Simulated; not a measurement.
An input:

```yaml
crystal:
  lattice:
    - [3.10435105, 0.0, 0.0]
    - [-1.552175525, 2.6884468715, 0.0]
    - [0.0, 0.0, 5.0102287009]
  atoms:
    - { symbol: Ag, position: [0.3333333333, 0.6666666667, 0.25] }
    - { symbol: Ag, position: [0.6666666667, 0.3333333333, 0.75] }
hamiltonian:
  xc: blyp
  pseudopotentials:
    kind: paw
    paw:
      Ag: "pseudopotentials/Ag.paw"
basis:
  ecutwfc: 420
  fft_grid_basis: typed
kpoints:
  mp_grid: { grid: [13, 13, 7], shift: [0, 0, 0] }
magnetization:
  spin_polarized: false
scf:
  occupations: { method: fermi_dirac, width: 0.1 }
  lower_state_search: "off"
output:
  stress: true
```

and its output:

```
Engine: dft, x86_64-unknown-linux-gnu
Pseudopotentials: kind: paw
Pseudopotential: Ag, paw, valence charge 19, recommended cutoff 420 eV (normal) 
Functional definition: BLYP
  parameter beta = 0.0042
  parameter a = 0.04918
  parameter b = 0.132
  parameter c = 0.2533
  parameter d = 0.349
  exchange = b88_x(beta = beta)
  correlation = lyp_c(a = a, b = b, c = c, d = d)
Crystal: 2 atoms, lattice volume = 41.815 Å³
Basis set: ecut = 420 eV, 809 PW (Γ), exchange–correlation on 48×48×72 points (8 copies of the dense FFT grid, shifted against one another)
Bands: 23, of which v1, the nominal top of the filled ones, is band 19 counted from 1 (18 counted from 0)
Symmetry: 24 space group operations
Space group: P63/mmc (ITA 194), of the structure as read, at distance tolerance 3.5e-5 Å
k-points: 84 of 1183
Non-local potential: Ag, projectors of the file, l = 0: 3, l = 1: 2, l = 2: 2, l = 3: 1
PAW form: soft (Blöchl's): semilocal exchange-correlation on the pseudo side does not see the compensation charge
PAW frozen core: Ag, regenerated for the run's functional, and the local potential with it (the file was generated under x = pbe(κ = 0.804, μ = 0.2195149727645171), c = pbe(β = 0.06672455060314922))
PAW one-centre angular grid: Ag, 590 points (default); XC on 64 Gauss nodes
Initial density: superposition of atomic densities (neutral atoms: chi_scale 0, normalization atom), corrected by the library's trained network
Initial wavefunctions: pseudopotential atomic-orbital guess
Functional: x = b88, c = lyp
SCF iter   1: F=—  HF=-15211.453905 eV  |F-HF|=—  |Δ(HF+E_count)|=         —  Δρ=4.42e-3  dr2=4.96e-3  ethr=1.77e-3  ⟨swp⟩=4.7  Hψ=7149  notcnv=0
SCF iter   2: F=—  HF=-15211.455269 eV  |F-HF|=—  |Δ(HF+E_count)|=   1.36e-3  Δρ=2.81e-3  dr2=2.22e-3  ethr=1.31e-5  ⟨swp⟩=1.7  Hψ=2788  notcnv=0
SCF iter   3: F=—  HF=-15211.456186 eV  |F-HF|=—  |Δ(HF+E_count)|=   9.16e-4  Δρ=4.23e-4  dr2=5.49e-5  ethr=5.85e-6  ⟨swp⟩=2.2  Hψ=2786  notcnv=0
SCF iter   4: F=—  HF=-15211.456262 eV  |F-HF|=—  |Δ(HF+E_count)|=   7.66e-5  Δρ=1.24e-4  dr2=5.43e-6  ethr=1.44e-7  ⟨swp⟩=2.0  Hψ=2820  notcnv=0
SCF iter   5: F=—  HF=-15211.456269 eV  |F-HF|=—  |Δ(HF+E_count)|=   6.56e-6  Δρ=6.37e-5  dr2=1.41e-6  ethr=1.43e-8  ⟨swp⟩=2.1  Hψ=2979  notcnv=0
SCF iter   6: F=—  HF=-15211.456269 eV  |F-HF|=—  |Δ(HF+E_count)|=   5.55e-7  Δρ=1.68e-5  dr2=1.31e-7  ethr=3.71e-9  ⟨swp⟩=2.0  Hψ=2868  notcnv=0
SCF iter   7: F=-15211.456269 eV  HF=-15211.456269 eV  |F-HF|=7.62e-10  |Δ(HF+E_count)|=   4.75e-8  Δρ=4.86e-6  dr2=9.59e-9  ethr=2.63e-10  ⟨swp⟩=4.0  Hψ=6037  notcnv=0
SCF 1 converged in 7 iterations: F = -15211.456269 eV  dr2 = 9.59e-9
SCF converged after 7 iterations
Free energy (F): -15211.456269 eV
Harris-Foulkes:  -15211.456269 eV  (|F-HF|=7.62e-10)
Internal energy: -15211.435623 eV  (E = F + TS)
E sigma→0 (E₀):  -15211.445946 eV
Entropy (-TS):   -0.020646 eV (-10.323 meV/atom)
Fermi energy:    13.721442 eV
--- Per-component energies (eV) ---
  E_band       = -591.840581
  E_kinetic    = 1053.253475
  E_local      = -5014.237745  (includes V_loc(G=0)·N_el)
  E_nonlocal   = 156.831604
  E_hartree    = 2245.875621
  E_xc         = -363.348710
  E_vxc        = -460.321083  (∫ρ·V_xc dr)
  E_paw        = -7840.299594  (= ΣΔE_a)
  E_vpaw       = -819.125371  (= ΣTr[D̂ρ^β])
  E_aug_tail   = 0.000551  (compensation charges beyond the density's cutoff)
  E_ewald      = -5449.678226
  E_core_change = 0.167401  (= ΣΔE_core)
  E_smearing   = -0.020646  (= −TS)
  E_closure    = -0.000000  (closes the sum)
  Σ components = -15211.456269   (vs F -15211.456269, Δ=0.00e0)
--- Stress (GPa, compression-positive) ---
       -4.694767      -0.000000       0.000000
        0.000000      -4.694767       0.000000
        0.000000       0.000000      -3.576882
  P = ⅓ Tr σ = -4.3221 GPa (-43.221 kbar)
```

The BLYP equation of state behind this (2 atoms in its input) needed 1.1 s of wall time on 2 threads (processor not recorded). The program was a development build.
